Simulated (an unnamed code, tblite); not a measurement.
## A script for CaCl$_{2}$ (GFN1-xTB)

These are simulated results from tblite 0.8.0, not measurements. The cell was built from a prototype and was relaxed with r2SCAN+rVV10 in plane waves (unnamed code). Not every such cell is a known phase. All runs are without spin polarisation.

The symmetry is R3m (No. 160, trigonal); a = 3.884 Å, c = 18.645 Å in the conventional setting, 27.06 Å³ an atom. Ca is surrounded by 6 Cl at 2.76 Å; Cl is surrounded by 3 Ca at 2.76 Å.

tblite solves periodic systems at the zone centre alone, so the script builds a cluster of 3×3×1 conventional cells (81 atoms), which folds in a coarse mesh of k points.

Input script:

```python
import json
from ase import Atoms
from ase.build import make_supercell
from ase.units import Bohr, GPa, Hartree
from tblite.interface import Calculator

atoms = Atoms(['Ca', 'Cl', 'Cl'],
              cell=[[1.941886, 1.121148, 6.214903], [-1.941886, 1.121148, 6.214903], [0.0, -2.242297, 6.214903]],
              scaled_positions=[[4.9e-05, 4.9e-05, 4.9e-05], [0.419749, 0.419749, 0.419749], [0.246869, 0.246869, 0.246869]],
              pbc=True)
cluster = make_supercell(atoms, [[0, 3, -3], [3, -3, 0], [-1, -1, -1]])
calc = Calculator('GFN1-xTB', cluster.numbers, cluster.positions / Bohr, lattice=cluster.cell[:] / Bohr, periodic=cluster.pbc)
calc.set('temperature', 0.02 / Hartree)
calc.set('max-iter', 150)
res = calc.singlepoint()
levels = res.get('orbital-energies') * Hartree
nv = round(res.get('orbital-occupations').sum() / 2)
cells = len(cluster) // len(atoms)
out = {'energy_per_cell': res.get('energy') * Hartree / cells, 'homo': levels[nv - 1], 'lumo': levels[nv],
       'stress': (-res.get('virial') * Hartree / cluster.get_volume() / GPa).tolist(), 'charges': res.get('charges')[:len(atoms)].tolist(), 'electrons': 2 * nv / cells}
json.dump(out, open('results.json', 'w'))
for key, value in out.items():
    print(key, value)
```

Command: `python run.py`.

The log:

```
------------------------------------------------------------
  cycle        total energy    energy error   density error
------------------------------------------------------------
      1     -244.1499095925  -2.4382750E+02   7.1544787E-01
      2     -248.8949473350  -4.7450377E+00   4.5141198E-01
      3     -250.2758049241  -1.3808576E+00   2.6949640E-01
      4     -250.7803193116  -5.0451439E-01   7.0624741E-02
      5     -250.8746232330  -9.4303921E-02   5.0142348E-02
      6     -250.9787915050  -1.0416827E-01   9.8336911E-04
      7     -250.9788172180  -2.5712994E-05   1.2183746E-05
      8     -250.9788172108   7.1995316E-09   2.0196406E-05
      9     -250.9788172203  -9.4981090E-09   8.2084746E-06
------------------------------------------------------------

energy_per_cell -252.94375849338164
homo -17.346621394183625
lumo -15.017584214362934
stress [[-4.126927276059098, -0.0013203851181447486, 1.9017170233853356e-06], [-0.0013203851181445713, -4.128450371383528, 1.7049846045691264e-05], [1.9017170233643099e-06, 1.7049846045712467e-05, -2.8433098337572686]]
charges [0.3243636636204944, -0.16319281196256188, -0.16123713030194214]
electrons 16.0
```

The cycle table is in hartree for the whole cluster, and the lines after it are in eV (the energy for one cell). The printed stress is in GPa and positive in compression, and the pressure is its mean diagonal.

GFN1-xTB gives a gap of 2.33 eV. On the same cell, plane-wave PBE (unnamed code, 8×8×8 k points and the special points) gives a gap of 4.32 eV and r2SCAN a gap of 4.77 eV; on shared hosts these took about 11 and 28 core-seconds on the 3-atom cell. Semilocal gaps usually lie below measured ones. xTB was fitted to molecules, so gaps, charges and pressures of solids can be far off, and the gap also depends on the size of the cluster.

The same script was run on cells scaled at fixed shape and fractional coordinates:

```
volume (Å³/atom)  energy (meV/atom)  pressure (GPa, positive in compression)  gap (eV)
           23.81              -46.0                                    -0.38      2.57
           25.44              -31.3                                    -2.38      2.44
           27.06                0.0                                    -3.70      2.33
           28.69               42.3                                    -4.59      2.23
           30.31               91.9                                    -5.18      2.14
```

The minimum lies beyond the smallest of these volumes.

xTB was fitted mostly to molecules, and a small cluster samples few k points, so gaps, pressures and kinks along a curve can be far from a solid's.
